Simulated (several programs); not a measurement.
Many methods on one cell: SnO (GeS-type puckered monolayer)

SnO (GeS-type puckered monolayer) (no longer in that coordination), relaxed with r2SCAN in the unnamed code, was computed with several methods. In-plane lattice: a = 3.787 Å, b = 3.759 Å, γ = 90.0°; thickness between the outer nuclei 2.34 Å. Around Sn lie 4 O at 2.22 Å; around O lie 4 Sn at 2.22 Å. Values at 0 K without nuclear motion; spin polarisation is off, and the phase may be a hypothetical one.

```
Sn O
1.0
     3.78695    0.00000    0.00000
     0.00000    3.75900    0.00000
     0.00000    0.00000   27.70452
Sn O
2 2
Direct
  0.29999 0.00000 0.38518
  0.79999 0.50000 0.30063
  0.30001 0.50000 0.34265
  0.80001 0.00000 0.34316
```
The sheet repeats along a and b alone.

Gaps and times are for a single point on this cell. Times are rough, from shared hosts (AMD EPYC 7R13 Processor; Intel Xeon Platinum 8259CL CPU @ 2.50GHz; NVIDIA H100 80GB HBM3), and each method has its own mesh and cell size. PM6 (MOPAC), PM7 (MOPAC), GFN1-xTB (tblite), GFN2-xTB (tblite) treat a cluster of cells at its zone centre, which samples few k points: where these miss a band edge, the gap comes out too large for that reason alone. Gaps from k meshes are read at a limited set of points (mesh, symmetry points, PBE's band edges), so each method's own least gap may be somewhat smaller. xTB and the PM methods were fitted mostly to molecules, and can miss a solid's gap by electronvolts. Minimal bases can be far off for gaps. Times of the plane-wave ladder aren't listed, since it ran on unlike processors and cards. GLLB-SC's gap includes the derivative discontinuity. d marks a direct gap, i an indirect one (no mark: not told apart), a dash a value that wasn't computed or didn't pass its checks.

```json
{"method": "PM7 (MOPAC)", "kind": "semi-empirical", "gap (eV)": "8.91", "atoms computed": "cluster", "processor time": "–"}
{"method": "PM6 (MOPAC)", "kind": "semi-empirical", "gap (eV)": "6.69", "atoms computed": "cluster", "processor time": "–"}
{"method": "GFN1-xTB (tblite)", "kind": "tight binding", "gap (eV)": "5.18", "atoms computed": "cluster", "processor time": "–"}
{"method": "GFN2-xTB (tblite)", "kind": "tight binding", "gap (eV)": "3.42", "atoms computed": "cluster", "processor time": "–"}
{"method": "light PBE (260 eV and a coarse mesh)", "kind": "light plane-wave", "gap (eV)": "3.05 i", "atoms computed": "4", "processor time": "7.5 s"}
{"method": "PBE/single zeta (GPAW)", "kind": "small basis", "gap (eV)": "3.15 d", "atoms computed": "4", "processor time": "–"}
{"method": "LDA", "kind": "semilocal", "gap (eV)": "2.97 i", "atoms computed": "4", "processor time": "–"}
{"method": "PBE", "kind": "semilocal", "gap (eV)": "3.08 i", "atoms computed": "4", "processor time": "–"}
{"method": "PBE+SOC", "kind": "semilocal", "gap (eV)": "3.07 i", "atoms computed": "4", "processor time": "–"}
{"method": "r2SCAN", "kind": "semilocal", "gap (eV)": "3.44 i", "atoms computed": "4", "processor time": "–"}
{"method": "GLLB-SC (GPAW)", "kind": "model potential", "gap (eV)": "5.25", "atoms computed": "4", "processor time": "–"}
{"method": "r2SCAN0", "kind": "hybrid", "gap (eV)": "4.96 i", "atoms computed": "4", "processor time": "–"}
{"method": "HSE06+SOC", "kind": "hybrid", "gap (eV)": "3.98 i", "atoms computed": "4", "processor time": "–"}
{"method": "HSE06", "kind": "hybrid", "gap (eV)": "3.99 i", "atoms computed": "4", "processor time": "–"}
{"method": "PBE0", "kind": "hybrid", "gap (eV)": "4.71 i", "atoms computed": "4", "processor time": "–"}
{"method": "Hartree-Fock", "kind": "exact exchange", "gap (eV)": "9.12 i", "atoms computed": "4", "processor time": "–"}
```

Against HSE06 (3.99 eV) and with closed or daggered gaps left aside, the nearest gap at the points sampled is that of HSE06+SOC (-0.01 eV) and the farthest that of Hartree-Fock (+5.13 eV). HSE06 is only a yardstick of convenience, and nearness to it can be luck.

Only the rows marked +SOC include spin-orbit coupling.
